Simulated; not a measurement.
# Equation of state of palladium, hcp

These are results of DFT, r2SCAN, plane waves (500 eV) with PAW, scalar-relativistic, not measurements. The PAW files were generated under PBE, with cores re-solved for the functional.

The cell is scaled uniformly from the relaxed one, with fractional coordinates and shape fixed. Energies are extrapolated to zero smearing, pressures are those at the given smearing. Magnetic state: ferromagnetic.

```json
{"V (Å³/atom)": "13.236", "E − E₀ (meV/atom)": "159.5", "P (GPa)": "32.63", "sphere moment (μB)": "0.40"}
{"V (Å³/atom)": "13.838", "E − E₀ (meV/atom)": "63.9", "P (GPa)": "18.83", "sphere moment (μB)": "0.42"}
{"V (Å³/atom)": "14.440", "E − E₀ (meV/atom)": "14.2", "P (GPa)": "8.14", "sphere moment (μB)": "0.42"}
{"V (Å³/atom)": "15.041", "E − E₀ (meV/atom)": "0.0", "P (GPa)": "-0.11", "sphere moment (μB)": "0.43"}
{"V (Å³/atom)": "15.643", "E − E₀ (meV/atom)": "13.0", "P (GPa)": "-6.45", "sphere moment (μB)": "0.43"}
{"V (Å³/atom)": "16.245", "E − E₀ (meV/atom)": "47.1", "P (GPa)": "-11.31", "sphere moment (μB)": "0.43"}
{"V (Å³/atom)": "16.846", "E − E₀ (meV/atom)": "97.1", "P (GPa)": "-15.00", "sphere moment (μB)": "0.44"}
```

**Question.** Fit a third-order Birch-Murnaghan equation.

**Answer.** V₀ = 15.03 Å³/atom, B₀ = 181 GPa, B₀′ = 5.5.

Cost: 7 timed runs behind this (r2SCAN equation of state; inputs of 2 atoms) needed 36 to 52 s of wall time each (median 44 s), on one thread of Intel Xeon Platinum 8259CL (Skylake/Cascade Lake). Launch command: `dft run input.yaml --threads 1 --pin off --max-ram 3584MiB --backend cpu --events-out ev --progress --plain --runs-dir out`. The hosts were shared, and the program was a development build.
